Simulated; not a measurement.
GeSe:

```
Ge Se
1.0
     0.00000    3.17383    3.17383
     3.17383    0.00000    3.17383
     3.17383    3.17383    0.00000
Ge Se
1 1
Cartesian
  0.0000 0.0000 0.0000
  4.7607 4.7607 4.7607
```

The cell was built by a generator and needn't be a form met in nature.

```yaml
Program: an electronic-structure code
Task: relaxation of cell and atoms
Functional: HF
Potentials_or_basis: built-in PAW
Cutoff: "420 eV (not typed: the program's choice for these potentials)"
k_mesh: 4 × 4 × 4
Occupations: fermi-dirac, width 0.05 eV
Spin: no spin polarisation
```

At the start: volume 31.97 Å³/atom.

**Question.** Where does the relaxation end?

**Answer.** It ends after 5 steps and the volume is 35.08 Å³/atom (+9.7 %); space group F-43m (No. 216, to 0.05 Å).

The path:
```
step  energy change (eV)  largest force (eV/Å)  volume (Å³)
   1              0.0000                0.0000        63.94
   2             -0.0540                0.0000        73.21
   3             -0.0690                0.0000        70.50
   4             -0.0693                0.0000        70.17
   5             -0.0714                0.0000        70.17
```

Final structure:
```
Ge Se
1.0
     0.00000    3.27368    3.27368
     3.27368    0.00000    3.27368
     3.27368    3.27368    0.00000
Ge Se
1 1
Direct
  0.00000 0.00000 0.00000
  0.75000 0.75000 0.75000
```

Caveat: the k mesh is coarse (spacing up to 0.43 Å⁻¹), so the values aren't converged, least of all with exact exchange; the plane-wave basis is chosen anew once the cell has moved, so the energies of steps on either side of that aren't comparable; the PAW data sets come from PBE, with cores solved anew for the run's functional, which leaves a small shift of forces and pressure.

Time and hardware: the HF cell relaxation behind this (2 atoms in its input) took 35 s on one NVIDIA H100 GPU, with 2 threads of AMD EPYC 7R13 (Zen 3). The host was shared with other jobs. The program was a development build.
